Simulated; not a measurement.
# Cs on Ir(111): change of the work function, part 3 of 5

How does one ordered layer of Cs (fcc site) change the work function of Ir(111), and what dipole does each adsorbate carry?

Plane-wave DFT, PBE, built-in PAW.

So far, work function, upper face (eV): step 2 (the clean slab) 5.50; step 3 (17 atoms, coverage 0.25 ML, cell 2x2) 1.54.

### Step 5. The slab at 0.25 ML, atoms frozen

This step: plane-wave DFT, PBE, built-in PAW.

To see where the charge goes, the covered slab, the bare substrate and the adsorbate layer are each run at the same frozen positions and on the same grid.

File input.yaml:

```yaml
crystal:
  lattice:
    - [5.4305800796, 0.0, 0.0]
    - [2.7152900398, 4.7030203062, 0.0]
    - [0.0, 0.0, 28.3629784499]
  atoms:
    - { symbol: Ir, position: [0.0, 0.0, 0.3173150526] }
    - { symbol: Ir, position: [0.1666666667, 0.1666666667, 0.3954812099] }
    - { symbol: Ir, position: [0.3334150384, 0.3334150384, 0.4739181276] }
    - { symbol: Ir, position: [-0.0011894982, -0.0011894982, 0.551676468] }
    - { symbol: Ir, position: [0.0, 0.5, 0.3173150526] }
    - { symbol: Ir, position: [0.1666666667, 0.6666666667, 0.3954812099] }
    - { symbol: Ir, position: [0.3334150384, 0.8331699231, 0.4739181276] }
    - { symbol: Ir, position: [-0.0011894982, 0.5023789965, 0.551676468] }
    - { symbol: Ir, position: [0.5, 0.0, 0.3173150526] }
    - { symbol: Ir, position: [0.6666666667, 0.1666666667, 0.3954812099] }
    - { symbol: Ir, position: [0.8331699231, 0.3334150384, 0.4739181276] }
    - { symbol: Ir, position: [0.5023789965, -0.0011894982, 0.551676468] }
    - { symbol: Ir, position: [0.5, 0.5, 0.3173150526] }
    - { symbol: Ir, position: [0.6666666667, 0.6666666667, 0.3954812099] }
    - { symbol: Ir, position: [0.8333333333, 0.8333333333, 0.4730226319] }
    - { symbol: Ir, position: [0.5, 0.5, 0.5525906794] }
    - { symbol: Cs, position: [0.1666666667, 0.1666666667, 0.6602181337] }
kpoints:
  mp_grid: { grid: [7, 7, 1] }
hamiltonian:
  xc: pbe
scf:
  occupations: { method: fermi_dirac, width: 0.1 }
  convergence: { dr2_threshold: 1.0e-08 }
efield:
  axis: 3
  dipole_correction: true
  ramp_position: 0.97
  ramp_width: 0.06
output:
  write_potential: true
  write_density: true
  volumetric_format: npy
```

Launch:

```bash
dft run input.yaml --threads 4 --pin off --max-ram 6144MiB --backend cpu --events-out ev --progress --plain --runs-dir out
```

Numbers of over 12 decimals in the logs are rounded to 6 here.

The log of the run:

```text
[...]
Crystal: 17 atoms, lattice volume = 724.394 Å³
Basis set: ecut = 420 eV, 14129 PW (Γ)
Bands: 169, of which v1, the nominal top of the filled ones, is band 141 counted from 1 (140 counted from 0)
Symmetry: 6 space group operations
[...]
k-points: 8 of 49 (time reversal used)
[...]
SCF iter   1: F=—  HF=-196630.365327 eV  |F-HF|=—  |Δ(HF+E_count)|=         —  Δρ=6.93e-3  dr2=2.88e0  ethr=1.77e-3  p=0.509 e·Å  D=1.27e-1 V/Å  ΔV_dip=-3.60 eV  dr2_dipole=3.33e-1  V_vac-E_F(+/−)=1.53/5.13 eV  ⟨swp⟩=8.8  Hψ=6076  notcnv=0  defer=8
[...]
SCF iter  12: F=-196630.324507 eV  HF=-196630.324507 eV  |F-HF|=2.91e-11  |Δ(HF+E_count)|=   6.37e-9  Δρ=3.84e-7  dr2=3.81e-9  ethr=3.56e-12  p=0.560 e·Å  D=1.40e-1 V/Å  ΔV_dip=-3.97 eV  dr2_dipole=8.76e-11  V_vac-E_F(+/−)=1.54/5.51 eV  ⟨swp⟩=3.4  Hψ=2899  notcnv=0
SCF 1 converged in 12 iterations: F = -196630.324507 eV  dr2 = 3.81e-9
[...]
SCF converged after 12 iterations
Free energy (F): -196630.324507 eV
[...]
Internal energy: -196629.723368 eV  (E = F + TS)
E sigma→0 (E₀):  -196630.023938 eV
Entropy (-TS):   -0.601140 eV (-35.361 meV/atom)
Fermi energy:    6.381157 eV
Dipole field:    D = 0.139932 V/Å  (p = 0.560184 e·Å, saw-weighted, corrected)
Work function:   Φ+ = 1.5436 eV   Φ− = 5.5126 eV
[...]
--- Band table (eV; the first three rows and the last of 8) ---
  k-point 0: bands = [... 137 lower, 7.0218, 7.0218, 7.0317, 7.1610, 7.1610, 7.3754, 7.3754, 7.3813, ... 24 higher]
  k-point 1: bands = [... 137 lower, 6.7415, 6.8478, 6.8549, 6.8766, 6.9347, 7.0673, 7.0830, 7.0986, ... 24 higher]
  k-point 2: bands = [... 137 lower, 6.0946, 6.1675, 6.2040, 6.4164, 6.4991, 6.5412, 6.6073, 6.6210, ... 24 higher]
  k-point 7: bands = [... 137 lower, 6.0601, 6.1122, 6.1188, 6.1335, 6.1672, 6.4181, 6.4250, 6.6265, ... 24 higher]
```

The job ended after 42 s (4 threads of Arm Neoverse V2, shared host; peak memory 2.8 GiB).

The column dr2 measures how far the density is from self-consistency, as an energy; F and HF (Harris–Foulkes) agree once it is small.

This step gave:

```
work function, upper face      : 1.544 eV
work function, lower face      : 5.513 eV
dipole along the normal        : 0.5602 e·Å
step between the vacuum levels : -3.969 eV
```

The work function of the upper face is 1.54 eV.

### Step 6. The substrate of the 0.25 ML cell alone

System of this step: Cs/Ir(111), substrate alone, atoms held. The cell holds 16 atoms: 16 Ir. Its edges and angles: a = 5.431 Å, b = 5.431 Å, c = 28.363 Å, α = 90.0°, β = 90.0°, γ = 60.0°. Vacuum lies along c.

The second part, atoms unmoved.

Changes to input.yaml since step 5:

```diff
@@ -22,3 +22,2 @@
     - { symbol: Ir, position: [0.5, 0.5, 0.5525906794] }
-    - { symbol: Cs, position: [0.1666666667, 0.1666666667, 0.6602181337] }
 kpoints:
```

The log of the run:

```text
[...]
Crystal: 16 atoms, lattice volume = 724.394 Å³
Basis set: ecut = 420 eV, 14129 PW (Γ)
Bands: 164, of which v1, the nominal top of the filled ones, is band 136 counted from 1 (135 counted from 0)
Symmetry: 6 space group operations
[...]
k-points: 8 of 49 (time reversal used)
[...]
SCF iter   1: F=—  HF=-190958.075562 eV  |F-HF|=—  |Δ(HF+E_count)|=         —  Δρ=5.71e-3  dr2=1.35e0  ethr=1.77e-3  p=0.000 e·Å  D=2.94e-5 V/Å  ΔV_dip=-0.00 eV  dr2_dipole=2.61e-4  V_vac-E_F(+/−)=5.21/5.21 eV  ⟨swp⟩=8.2  Hψ=5791  notcnv=0  defer=13
[...]
SCF iter   9: F=-190958.061072 eV  HF=-190958.061072 eV  |F-HF|=8.15e-10  |Δ(HF+E_count)|=   1.75e-8  Δρ=8.76e-7  dr2=8.13e-9  ethr=3.68e-12  p=-0.000 e·Å  D=-4.41e-5 V/Å  ΔV_dip=0.00 eV  dr2_dipole=1.27e-12  V_vac-E_F(+/−)=5.52/5.52 eV  ⟨swp⟩=13.5  Hψ=4009  notcnv=0
SCF 1 converged in 9 iterations: F = -190958.061072 eV  dr2 = 8.13e-9
[...]
SCF converged after 9 iterations
Free energy (F): -190958.061072 eV
[...]
Internal energy: -190957.485625 eV  (E = F + TS)
E sigma→0 (E₀):  -190957.773348 eV
Entropy (-TS):   -0.575447 eV (-35.965 meV/atom)
Fermi energy:    4.239499 eV
Dipole field:    D = -0.000045 V/Å  (p = -0.000180 e·Å, saw-weighted, corrected)
Work function:   Φ+ = 5.5181 eV   Φ− = 5.5168 eV
[...]
--- Band table (eV; the first three rows and the last of 8) ---
  k-point 0: bands = [... 132 lower, 4.8948, 4.8948, 4.8990, 5.0319, 5.0319, 5.2299, 5.2299, 5.2357, ... 24 higher]
  k-point 1: bands = [... 132 lower, 4.6561, 4.7748, 4.7785, 4.7903, 4.8014, 4.9527, 4.9702, 4.9745, ... 24 higher]
  k-point 2: bands = [... 132 lower, 3.9924, 3.9967, 4.0982, 4.1786, 4.2737, 4.3810, 4.4167, 4.5633, ... 24 higher]
  k-point 7: bands = [... 132 lower, 3.6971, 3.9807, 4.0050, 4.0837, 4.0948, 4.1028, 4.2883, 4.2991, ... 24 higher]
```

Elapsed: 34 s, on 4 threads; peak memory 2.7 GiB; 2.2 min of CPU time.

Numbers from this step:

| Quantity | Value |
| --- | --- |
| energy at zero smearing | -190957.7733 eV |
| work function, upper face | 5.518 eV |
| dipole along the normal | -1.80e-4 e·Å |

The work function of the upper face is 5.52 eV.

### Step 7. The adsorbate layer of the 0.25 ML cell alone

System of this step: Cs/Ir(111), adsorbate layer alone, atoms held. The cell holds 1 atom: 1 Cs. Cell: a = 5.431 Å, b = 5.431 Å, c = 28.363 Å, α = 90.0°, β = 90.0°, γ = 60.0°. Vacuum lies along c.

The third part; a free layer of atoms may carry a moment, so spin is on.

input.yaml, the sections that differ from step 6:

```yaml
crystal:
  lattice:
    - [5.4305800796, 0.0, 0.0]
    - [2.7152900398, 4.7030203062, 0.0]
    - [0.0, 0.0, 28.3629784499]
  atoms:
    - { symbol: Cs, position: [0.1666666667, 0.1666666667, 0.6602181337], spin: 1.0 }
magnetization:
  spin_polarized: true
# kpoints, hamiltonian, scf, efield, output: as in step 6
```

The log of the run:

```text
[...]
Crystal: 1 atoms, lattice volume = 724.394 Å³
Basis set: ecut = 420 eV, 14129 PW (Γ)
Bands: 9, of which v1, the nominal top of the filled ones, is band 5 counted from 1 (4 counted from 0)
Symmetry: 12 space group operations
k-points: 8 of 49
[...]
Starting moments: Σ|m| = 1 μB on 1 of 1 site
[...]
SCF iter   1: F=—  HF=-5670.450414 eV  |F-HF|=—  |Δ(HF+E_count)|=         —  Δρ=4.90e-3 (↑4.90e-3 ↓4.25e-3)  dr2=4.46e-2  dr2_m=1.38e-1  M=0.109 μB ∫|m|=0.112 μB  β_m=0.30  ethr=4.17e-4  p=-0.000 e·Å  D=-3.45e-9 V/Å  ΔV_dip=0.00 eV  dr2_dipole=1.11e-11  V_vac-E_F(+/−)=2.35/2.35 eV  ⟨swp⟩=1.4  Hψ=1723  notcnv=0
[...]
eigensolver tolerance schedule calibrated: the retry pair's looser diagonalisation under-reported the residual by θ = 0.16 (0.18/decade); ethr = c·dr2/N_el runs at the constant in force after the calibration composes with the one it found (an armed cap, an earlier calibration), c = 3.0e-2
[...]
spin=Collinear: LDOS preconditioning applied to the charge; magnetization (m = ρ↑ − ρ↓) channel mixes plain (no charge-response kernel on spin).
SCF iter   2: F=—  HF=-5670.514609 eV  |F-HF|=—  |Δ(HF+E_count)|=   6.42e-2  Δρ=3.43e-3 (↑3.43e-3 ↓3.08e-3)  dr2=2.73e-2  dr2_m=6.95e-2  M=0.092 μB ∫|m|=0.093 μB  β_m=0.30  ethr=1.50e-4  p=0.000 e·Å  D=1.40e-6 V/Å  ΔV_dip=-0.00 eV  dr2_dipole=1.72e-10  V_vac-E_F(+/−)=2.33/2.33 eV  ⟨swp⟩=2.1  Hψ=185  notcnv=0  κ⁻¹=1.0e0(r=1)
[...]
SCF iter   8: F=—  HF=-5670.582222 eV  |F-HF|=—  |Δ(HF+E_count)|=   1.11e-3  Δρ=4.17e-4 (↑4.16e-4 ↓4.17e-4)  dr2=1.03e-7  dr2_m=1.15e-3  M=0.035 μB ∫|m|=0.036 μB  β_m=0.41  ethr=4.19e-8  p=0.000 e·Å  D=2.41e-6 V/Å  ΔV_dip=-0.00 eV  dr2_dipole=4.27e-12  V_vac-E_F(+/−)=2.12/2.12 eV  ⟨swp⟩=2.7  Hψ=266  notcnv=0
[...]
spin-set hold released at iteration 8 (site moments contracting): the magnetisation degrees of freedom join the quasi-Newton model from the next iteration; the mixer history was flushed
SCF iter   9: F=—  HF=-5670.582975 eV  |F-HF|=—  |Δ(HF+E_count)|=   7.53e-4  Δρ=2.54e-4 (↑2.54e-4 ↓2.54e-4)  dr2=5.48e-8  dr2_m=4.29e-4  M=0.029 μB ∫|m|=0.029 μB  β_m=0.55  ethr=3.46e-10  p=0.000 e·Å  D=2.51e-6 V/Å  ΔV_dip=-0.00 eV  dr2_dipole=8.73e-13  V_vac-E_F(+/−)=2.12/2.12 eV  ⟨swp⟩=4.2  Hψ=384  notcnv=0
density mixer auto → msr1: a metal under ldos (density of states about μ 1.00 of a free-electron gas's, 10 screened modes)
SCF iter  10: F=—  HF=-5670.583494 eV  |F-HF|=—  |Δ(HF+E_count)|=   5.19e-4  Δρ=1.77e-5 (↑1.77e-5 ↓1.75e-5)  dr2=9.69e-9  dr2_m=2.06e-6  M=0.015 μB ∫|m|=0.015 μB  β_m=0.77  ethr=3.36e-11  p=0.000 e·Å  D=2.64e-6 V/Å  ΔV_dip=-0.00 eV  dr2_dipole=4.47e-17  V_vac-E_F(+/−)=2.12/2.12 eV  ⟨swp⟩=5.4  Hψ=991  notcnv=0
[...]
SCF iter  15: F=-5670.583556 eV  HF=-5670.583556 eV  |F-HF|=3.46e-11  |Δ(HF+E_count)|=  4.89e-10  Δρ=1.61e-8 (↑1.26e-8 ↓1.61e-8)  dr2=4.47e-12  dr2_m=1.09e-12  M=0.000 μB ∫|m|=0.000 μB  ethr=1.00e-12  p=0.000 e·Å  D=2.69e-6 V/Å  ΔV_dip=-0.00 eV  dr2_dipole=9.00e-14  V_vac-E_F(+/−)=2.12/2.12 eV  ⟨swp⟩=2.6  Hψ=294  notcnv=0
SCF 1 converged in 15 iterations: F = -5670.583556 eV  dr2 = 4.47e-12
[...]
WARN: the starting moments were not kept: the SCF closed with an absolute magnetisation of 5.6e-6 μB, where they sum to 1 μB in size (1 site). That is at most 0.1 of that sum. Measured as dr2_m measures the in/out step, that magnetisation stands 1.0e-12 eV from none, at or under the dr2_threshold of 1.0e-8 eV: it is no larger than a step whose dr2_m would equal this threshold. The system may hold no moment; this SCF  [...]
[...]
SCF converged after 15 iterations
Magnetization: 0.0000 μB (4.5000 up, 4.5000 down)
Absolute magnetization: 0.0000 μB (∫|ρ↑−ρ↓|, with the PAW one-centre terms)
[...]
Per-site moments (μB) at R_I (Å): [(1.8851585993067162e-6, 2.240114)]
Free energy (F): -5670.583556 eV
[...]
Internal energy: -5670.538603 eV  (E = F + TS)
E sigma→0 (E₀):  -5670.561080 eV
Entropy (-TS):   -0.044954 eV (-44.954 meV/atom)
Fermi energy:    -1.370638 eV
Dipole field:    D = 0.000002 V/Å  (p = 0.000010 e·Å, saw-weighted, corrected)
Work function:   Φ+ = 2.1196 eV   Φ− = 2.1197 eV
[...]
--- Band table (eV; the first three rows and the last of 16) ---
[...]
```

The job ended after 6.1 s (4 threads; peak memory 0.85 GiB; 22 s of CPU time).

Numbers from this step:

```
energy at zero smearing   : -5670.5611 eV
work function, upper face : 2.120 eV
dipole along the normal   : 9.93e-6 e·Å
```

At this spacing and smearing the free layer keeps no moment.

### Step 8. Density difference at 0.25 ML

This step: plane-wave DFT, PBE, built-in PAW; density difference on adsorption.

The densities of the parts are taken from that of the whole and averaged over planes; the first moment of what is left gives the step in the potential.

This step gave:

```yaml
largest_charge_moved: 0.01178 e/Å²
potential_step_from_the_moved_charge: -3.970 eV
```

The electron density difference oscillates, so the rows of the table below give means over windows of 1 Å about each position, cut where the curve ends. Its maxima inside the range that stand out by 2 % of the span (Å: e/Å³): 13.0: 0.00127, 13.9: 0.00185, 15.1: 5.4e-4, 15.7: 0.00163, 16.8: 0.0162, 19.8: -5.0e-4. Its minima: 12.6: -4.8e-4, 13.4: -0.00170, 14.5: -0.00155, 15.4: -0.00319, 16.1: -0.00551, 18.2: -0.00674, 20.7: -0.00179.

Planar mean, whole system less its parts. The electron density difference by z; means over each step:

```csv
z (Å),electron density difference (e/Å³)
5,8.3e-7
6,6.7e-6
7,3.4e-5
8,-6.9e-5
9,3.3e-5
10,-2.8e-5
11,4.9e-5
12,-1.7e-4
13,1.7e-5
14,1.0e-4
15,-1.0e-3
16,9.6e-5
17,0.0123
18,-0.00415
19,-0.00439
20,-0.00108
21,-0.00145
22,-3.9e-4
23,8.1e-6
24,4.6e-5
25,2.5e-5
26,9.6e-6
27,2.9e-6
28,7.3e-7
```

Planar mean, whole system less its parts. Electrons moved below z against z:

| z (Å) | electrons moved below z (e/Å²) |
| --- | --- |
| 5 | 4.9e-7 |
| 6 | 3.3e-6 |
| 7 | 2.3e-5 |
| 8 | 3.2e-5 |
| 9 | -3.1e-6 |
| 10 | -7.8e-5 |
| 11 | -2.3e-5 |
| 12 | 7.0e-6 |
| 13 | 1.2e-6 |
| 14 | 3.3e-4 |
| 15 | -3.0e-4 |
| 16 | -0.00198 |
| 17 | 0.00756 |
| 18 | 0.00990 |
| 19 | 0.00422 |
| 20 | 0.00237 |
| 21 | 7.9e-4 |
| 22 | -1.8e-5 |
| 23 | -1.0e-4 |
| 24 | -5.5e-5 |
| 25 | -2.1e-5 |
| 26 | -6.4e-6 |
| 27 | -1.5e-6 |
| 28 | -2.3e-7 |

[end of part 3 of 5]

[Logs are printed without paths, hosts, clocks, repeated set-up lines and the standing remarks that a program may print on its own settings, such as how far it seeks lower states.]

[Hosts, paths, dates, database ids (printed as entryN), source tags and the programs' standing remarks are cut or masked in the printed files.]

[Maps of the electrostatic potential energy from the program leave out the sawtooth potential of an applied field or a dipole correction, so their vacuum need not be flat; planar profiles and work functions include it.]
